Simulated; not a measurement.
input.yaml

```yaml
crystal:
  lattice:
    - [0.0, 1.9857786488, 1.9857786488]
    - [1.9857786488, 0.0, 1.9857786488]
    - [1.9857786488, 1.9857786488, 0.0]
  atoms:
    - { symbol: Pt, position: [0.0, 0.0, 0.0] }
hamiltonian:
  xc: pbe
  pseudopotentials:
    kind: paw
    paw:
      Pt: "pseudopotentials/Pt.paw"
basis:
  ecutwfc: 420
  fft_grid_basis: typed
kpoints:
  mp_grid: { grid: [14, 14, 14], shift: [0, 0, 0] }
magnetization:
  spin_polarized: false
scf:
  occupations: { method: fermi_dirac, width: 0.6 }
  lower_state_search: "off"
output:
  stress: true
  write_density: true
  write_potential: true
  elf: true
  volumetric_format: npy
```

and its output:

```
band count auto-derived: 14 (N_el = 18.0; filled up to band 9; 13 by the electrons, moments and atoms)
Engine: dft, x86_64-unknown-linux-gnu
Pseudopotentials: kind: paw
Pseudopotential: Pt, paw, valence charge 18, recommended cutoff 420 eV (normal) 
Functional definition: PBE
  parameter kappa = 0.804
  parameter beta = 0.06672455060314922
  exchange = pbe_x(kappa = kappa, mu = beta*pi^2/3)
  correlation = pbe_c(beta = beta)
Crystal: 1 atoms, lattice volume = 15.661 Å³
Basis set: ecut = 420 eV, 331 PW (Γ)
Bands: 14, of which v1, the nominal top of the filled ones, is band 9 counted from 1 (8 counted from 0)
Symmetry: 48 space group operations
Space group: Fm-3m (ITA 225), of the structure as read, at distance tolerance 2.5e-5 Å
k-points: 104 of 2744
Non-local potential: Pt, projectors of the file, l = 0: 3, l = 1: 2, l = 2: 2, l = 3: 1
PAW form: soft (Blöchl's): semilocal exchange-correlation on the pseudo side does not see the compensation charge
PAW one-centre angular grid: Pt, 590 points (default); XC on 64 Gauss nodes
Initial density: superposition of atomic densities (neutral atoms: chi_scale 0, normalization atom), corrected by the library's trained network
Initial wavefunctions: pseudopotential atomic-orbital guess
Functional: x = pbe(κ = 0.804, μ = 0.2195149727645171), c = pbe(β = 0.06672455060314922)
SCF iter   1: F=—  HF=-12523.669343 eV  |F-HF|=—  |Δ(HF+E_count)|=         —  Δρ=6.56e-3  dr2=1.18e-3  ethr=1.77e-3  ⟨swp⟩=4.8  Hψ=6780  notcnv=0
SCF iter   2: F=—  HF=-12523.669743 eV  |F-HF|=—  |Δ(HF+E_count)|=   4.00e-4  Δρ=3.60e-3  dr2=3.95e-4  ethr=6.56e-6  ⟨swp⟩=2.0  Hψ=2727  notcnv=0
SCF iter   3: F=—  HF=-12523.669862 eV  |F-HF|=—  |Δ(HF+E_count)|=   1.19e-4  Δρ=5.97e-4  dr2=5.46e-5  ethr=2.19e-6  ⟨swp⟩=2.5  Hψ=1995  notcnv=0
SCF iter   4: F=—  HF=-12523.669845 eV  |F-HF|=—  |Δ(HF+E_count)|=   1.74e-5  Δρ=1.65e-4  dr2=1.33e-6  ethr=3.03e-7  ⟨swp⟩=2.5  Hψ=2011  notcnv=0
iter 5 did not close the SCF: its close was put off for the readings that it lacked (scf_convergence_deferred on its scf_iter line)
SCF iter   5: F=-12523.669845 eV  HF=-12523.669845 eV  |F-HF|=6.56e-9  |Δ(HF+E_count)|=   4.62e-7  Δρ=3.03e-5  dr2=9.32e-8  ethr=7.38e-9  ⟨swp⟩=2.3  Hψ=1952  notcnv=0
SCF iter   6: F=-12523.669845 eV  HF=-12523.669845 eV  |F-HF|=7.69e-9  |Δ(HF+E_count)|=   2.41e-8  Δρ=9.92e-6  dr2=1.47e-8  ethr=5.18e-10  ⟨swp⟩=5.0  Hψ=7663  notcnv=0
SCF 1 converged in 6 iterations: F = -12523.669845 eV  dr2 = 1.47e-8
SCF converged after 6 iterations
Free energy (F): -12523.669845 eV
Harris-Foulkes:  -12523.669845 eV  (|F-HF|=7.69e-9)
Internal energy: -12522.587012 eV  (E = F + TS)
E sigma→0 (E₀):  -12523.128429 eV
Entropy (-TS):   -1.082834 eV (-1082.834 meV/atom)
Fermi energy:    22.565217 eV
--- Per-component energies (eV) ---
  E_band       = -145.371777
  E_kinetic    = 637.279331
  E_local      = -1511.057068  (includes V_loc(G=0)·N_el)
  E_nonlocal   = 200.080724
  E_hartree    = 559.672370
  E_xc         = -261.568930
  E_vxc        = -302.556648  (∫ρ·V_xc dr)
  E_paw        = -9454.019042  (= ΣΔE_a)
  E_vpaw       = -288.468169  (= ΣTr[D̂ρ^β])
  E_aug_tail   = 0.000203  (compensation charges beyond the density's cutoff)
  E_ewald      = -2692.974600
  E_smearing   = -1.082834  (= −TS)
  E_closure    = 0.000000  (closes the sum)
  Σ components = -12523.669845   (vs F -12523.669845, Δ=0.00e0)
--- Stress (GPa, compression-positive) ---
        6.358112      -0.000000      -0.000000
        0.000000       6.358112      -0.000000
       -0.000000      -0.000000       6.358112
  P = ⅓ Tr σ = 6.3581 GPa (63.581 kbar)
--- Band table (eV; the first three rows and the last of 104) ---
  k-point 0: bands = ["-76.1101", "-30.1297", "-30.1297", "-30.1297", "12.4350", "18.6832", "18.6832", "18.6832", "20.7019", "20.7019", "36.9711", "41.6860", "41.6860", "41.6860"]
  k-point 1: bands = ["-76.1087", "-30.1505", "-30.1327", "-30.1327", "12.6332", "18.5990", "18.7599", "18.7599", "20.6610", "20.6610", "37.2650", "40.6622", "41.9775", "41.9775"]
  k-point 2: bands = ["-76.1049", "-30.2085", "-30.1411", "-30.1411", "13.1973", "18.4067", "18.9379", "18.9379", "20.6022", "20.6022", "37.9823", "38.7342", "42.8024", "42.8024"]
  k-point 103: bands = ["-76.0733", "-30.4293", "-30.3772", "-30.2881", "16.8063", "17.4515", "18.5421", "20.4946", "22.7199", "29.1680", "29.4368", "31.1797", "33.9611", "45.7494"]
```

Launched by

```sh
dft run input.yaml --threads 1 --pin off --max-ram 3584MiB --backend cpu --events-out ev --progress --plain --runs-dir out
```

On 1 thread of Intel(R) Xeon(R) Platinum 8259CL CPU @ 2.50GHz (Skylake/Cascade Lake) (shared host) this took about 2 s of wall time and 2 s of CPU time.
